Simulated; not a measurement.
# Collinear states of CoSn3

Level of theory: DFT PBE, scalar-relativistic, plane waves, PAW.

```
Sn Co
1.0
     4.49228    0.00000    0.00000
     0.00000    4.49228    0.00000
     0.00000    0.00000    4.49228
Sn Co
3 1
Direct
  0.00000 0.50000 0.50000
  0.50000 0.00000 0.50000
  0.50000 0.50000 0.00000
  0.00000 0.00000 0.00000
```

| Property | Result |
| --- | --- |
| plane-wave cutoff | 420 eV |
| Γ-centred k-mesh | 10×10×10 |
| occupation rule | Gaussian smearing, 0.1 eV |
| list of starting moments (μB, in atom order) | 0 0 0 2 |
| check for lower electronic states after the SCF | off |

All runs keep this geometry, which stands near equilibrium for the lowest state (largest force there 0.000 eV/Å, pressure -0.1 GPa) and needn't be a stable compound; relaxing each order can shift differences of a few meV. A propagation vector, in units of the reciprocal vectors, doubles the cell, which takes an equally dense mesh. The large starts are 0 0 0 3.5 μB. The small starts are 0 0 0 0.5 μB. Site moments are spin moments in atom-centred spheres that scale with the neighbour distance. The states are those that the runs reached from these starts; a lower one can exist.

**Question.** Starts tried: no spin; ferromagnetic; large parallel starting moments; antiferromagnetic, doubled cell, propagation vector (0, 0, 1/2); antiferromagnetic, doubled cell, propagation vector (0, 1/2, 1/2); antiferromagnetic, doubled cell, propagation vector (1/2, 1/2, 1/2); small parallel starting moments. Which state comes out lowest, and what are the moments?

**Answer.** The lowest state is antiferromagnetic, reached from the start “antiferromagnetic, doubled cell, propagation vector (0, 0, 1/2)”, with site moments (μB) Co +1.61, Co -1.61.

```tsv
start	ends	energy above lowest (meV/atom)	site moments (μB)	gap on mesh (eV)	P (GPa)
no spin	non-magnetic	45.0	none over 0.05	metal	-1.7
ferromagnetic	ferromagnetic	8.20	Co +1.55	metal	0.0
large parallel starting moments	ferromagnetic	8.20	Co +1.55	metal	0.0
antiferromagnetic, doubled cell, propagation vector (0, 0, 1/2)	antiferromagnetic	0.00	Co +1.61, Co -1.61	metal	-0.1
antiferromagnetic, doubled cell, propagation vector (0, 1/2, 1/2)	antiferromagnetic	7.19	Co +1.61, Co -1.61	metal	0.2
antiferromagnetic, doubled cell, propagation vector (1/2, 1/2, 1/2)	antiferromagnetic	15.4	Co +1.56, Co -1.56	metal	0.0
small parallel starting moments	ferromagnetic	8.20	Co +1.55	metal	0.0
```

Cost: 7 runs of about 6.6 core-minutes in all, on Intel Xeon Platinum 8375C (Ice Lake) (shared hosts).